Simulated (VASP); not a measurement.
A VASP 6.6.1 relaxation on YN

INCAR

```
NSW = 40
SIGMA = 0.02
IBRION = 2
LCHARG = .FALSE.
NBANDS = 15
LWAVE = .FALSE.
EDIFFG = -5E-3
LASPH = .TRUE.
ISIF = 3
GGA = PS
ISMEAR = -1
EDIFF = 1E-7
ENCUT = 600
LREAL = .FALSE.
NELM = 120
PREC = Accurate
IVDW = 12
```

KPOINTS

```
KPOINTS created by Atomic Simulation Environment
0
Gamma
8 8 8
0 0 0
```

POSCAR

```
Y  N
 1.0000000000000000
     0.0000000000000000    2.4531870892227805    2.4531870892227805
     2.4531870892227805    0.0000000000000000    2.4531870892227805
     2.4531870892227805    2.4531870892227805    0.0000000000000000
 Y   N
   1   1
Cartesian
 -0.0000000000000000  0.0000000000000000  0.0000000000000000
  2.4531870892227805  2.4531870892227805  2.4531870892227805
```

The recommended PBE PAW datasets give the neutral cell 16 valence electrons.

Command

```
mpirun -np 1 vasp_std
```

OSZICAR

```
N       E                     dE             d eps       ncg     rms          rms(c)
DAV:   1     0.587860483113E+02    0.58786E+02   -0.92103E+03   870   0.121E+03
DAV:   2    -0.190425478973E+02   -0.77829E+02   -0.70617E+02  1172   0.249E+02
DAV:   3    -0.224312933384E+02   -0.33887E+01   -0.33629E+01  1087   0.453E+01
DAV:   4    -0.225064193341E+02   -0.75126E-01   -0.75114E-01  1040   0.647E+00
DAV:   5    -0.225073978375E+02   -0.97850E-03   -0.97848E-03  1066   0.652E-01    0.312E+01
DAV:   6    -0.194070734673E+02    0.31003E+01   -0.78313E+00   982   0.239E+01    0.327E+01
DAV:   7    -0.191613598346E+02    0.24571E+00   -0.55732E-01  1095   0.651E+00    0.234E+01
DAV:   8    -0.191433667879E+02    0.17993E-01   -0.28155E-01  1241   0.464E+00    0.938E+00
DAV:   9    -0.191161276623E+02    0.27239E-01   -0.39419E-02  1148   0.203E+00    0.159E+00
DAV:  10    -0.191163599790E+02   -0.23232E-03   -0.46473E-03   947   0.621E-01    0.429E-01
...
DAV:   6    -0.191240238163E+02   -0.32041E-08   -0.30633E-07  1261   0.326E-03
   5 F= -.19805138E+02 E0= -.19804987E+02  d E =0.250362E-06
       N       E                     dE             d eps       ncg     rms          rms(c)
DAV:   1    -0.191237662718E+02    0.25754E-03   -0.27197E-04  1393   0.121E-01    0.414E-02
DAV:   2    -0.191237534298E+02    0.12842E-04   -0.20247E-05  1187   0.357E-02    0.182E-02
DAV:   3    -0.191237511003E+02    0.23295E-05   -0.87304E-06  1496   0.209E-02    0.190E-02
DAV:   4    -0.191237512078E+02   -0.10750E-06   -0.11457E-06  1273   0.758E-03    0.118E-02
DAV:   5    -0.191237520627E+02   -0.85492E-06   -0.33774E-07  1327   0.385E-03    0.121E-03
DAV:   6    -0.191237521335E+02   -0.70852E-07   -0.89189E-08   984   0.178E-03
   6 F= -.19805140E+02 E0= -.19804988E+02  d E =-.204431E-05
```

From OUTCAR

```
k-points           NKPTS =     29   k-points in BZ     NKDIM =     29   number of bands    NBANDS=     15

   NELECT =      16.0000    total number of electrons

   dimension x,y,z NGX =    28 NGY =   28 NGZ =   28
   dimension x,y,z NGXF=    56 NGYF=   56 NGZF=   56

  energy-cutoff  :      600.00
  volume of cell :       27.97
      direct lattice vectors                 reciprocal lattice vectors
    -0.000000000  2.409141610  2.409141610    -0.207542802  0.207542802  0.207542802
     2.409141610 -0.000000000  2.409141610     0.207542802 -0.207542802  0.207542802
     2.409141610  2.409141610  0.000000000     0.207542802  0.207542802 -0.207542802

 k-points in reciprocal lattice and weights: KPOINTS created by Atomic Simulation Env
   0.00000000  0.00000000  0.00000000       0.002
   0.12500000  0.00000000  0.00000000       0.016
   0.25000000  0.00000000  0.00000000       0.016
   0.37500000  0.00000000  0.00000000       0.016
   0.50000000  0.00000000  0.00000000       0.008
   0.12500000  0.12500000  0.00000000       0.012
   0.25000000  0.12500000  0.00000000       0.047
   0.37500000  0.12500000  0.00000000       0.047
   ...

 E-fermi :   4.2847

 k-point     1 :       0.0000    0.0000    0.0000
  band No.  band energies     occupation
      1     -36.2360      2.00000
      2     -15.8634      2.00000
      3     -15.8634      2.00000
      4     -15.8634      2.00000
      5      -8.7064      2.00000
      6       4.2722      1.30166
      7       4.2722      1.30166
      8       4.2722      1.30165
      9       7.4285      0.00000
     10       7.4285      0.00000
     11       7.4285      0.00000
     12       8.7531      0.00000
     13       9.5479      0.00000
     14       9.5479      0.00000
     15      15.1048      0.00000

 k-point     2 :       0.1250    0.0000    0.0000
  band No.  band energies     occupation
      1     -36.2145      2.00000
      2     -16.0941      2.00000
      3     -15.8778      2.00000
      4     -15.8778      2.00000
      5      -8.3971      2.00000
      6       3.3348      2.00000
      7       3.7368      2.00000
      8       3.7368      2.00000
      9       7.5502      0.00000
     10       7.8271      0.00000
     11       7.8271      0.00000
     12       9.6131      0.00000
     13      10.3650      0.00000
     14      10.3650      0.00000
     15      16.1581      0.00000

 k-point     3 :       0.2500    0.0000    0.0000
  band No.  band energies     occupation
      1     -36.1622      2.00000
      2     -16.5945      2.00000
      3     -15.9121      2.00000
      4     -15.9121      2.00000
      5      -7.6865      2.00000
      6       1.7464      2.00000
      7       2.8119      2.00000
      8       2.8119      2.00000
      9       7.9916      0.00000
     10       8.8530      0.00000
     11       8.8530      0.00000
     12      11.1644      0.00000
     13      12.1437      0.00000
     14      12.1437      0.00000
     15      18.2649      0.00000

 ...

  Total       0.00026     0.00026     0.00026     0.00000     0.00000    -0.00000
  in kB       0.01485     0.01485     0.01485     0.00000     0.00000    -0.00000
  external pressure =        0.01 kB  Pullay stress =        0.00 kB

 POSITION                                       TOTAL-FORCE (eV/Angst)
 -----------------------------------------------------------------------------------
      2.40914     -0.00000      2.40914         0.000000     -0.000000      0.000000
      2.40914      2.40914      2.40914        -0.000000      0.000000     -0.000000
 -----------------------------------------------------------------------------------
    total drift:                                0.000000      0.000000      0.000000

  FREE ENERGIE OF THE ION-ELECTRON SYSTEM (eV)
  ---------------------------------------------------
  free  energy   TOTEN  =       -19.8051400131 eV

  energy  without entropy=      -19.8048367557  energy(sigma->0) =      -19.80498838
```

```json
{"ionic step": "1", "ΔE (meV/atom)": "0.0", "volume (Å³)": "29.53", "largest force (eV/Å)": "0.000", "pressure (GPa)": "-8.72", "electronic steps": "14"}
{"ionic step": "2", "ΔE (meV/atom)": "11.5", "volume (Å³)": "26.23", "largest force (eV/Å)": "0.000", "pressure (GPa)": "13.18", "electronic steps": "11"}
{"ionic step": "3", "ΔE (meV/atom)": "-22.2", "volume (Å³)": "27.98", "largest force (eV/Å)": "0.000", "pressure (GPa)": "-0.13", "electronic steps": "10"}
{"ionic step": "4", "ΔE (meV/atom)": "-22.2", "volume (Å³)": "27.95", "largest force (eV/Å)": "0.000", "pressure (GPa)": "0.07", "electronic steps": "8"}
{"ionic step": "5", "ΔE (meV/atom)": "-22.2", "volume (Å³)": "27.98", "largest force (eV/Å)": "0.000", "pressure (GPa)": "-0.07", "electronic steps": "6"}
{"ionic step": "6", "ΔE (meV/atom)": "-22.3", "volume (Å³)": "27.97", "largest force (eV/Å)": "0.000", "pressure (GPa)": "0.00", "electronic steps": "6"}
```

It converged. Results: relaxed cell vector lengths 3.407, 3.407, 3.407 Å; relaxed cell volume 27.97 Å³.

On sound settings the PBEsol relaxation ends at 28.61 Å³.

The run took about 81 s on one core of a shared host (Intel Xeon Platinum 8488C) and held 0.2 GiB at most.
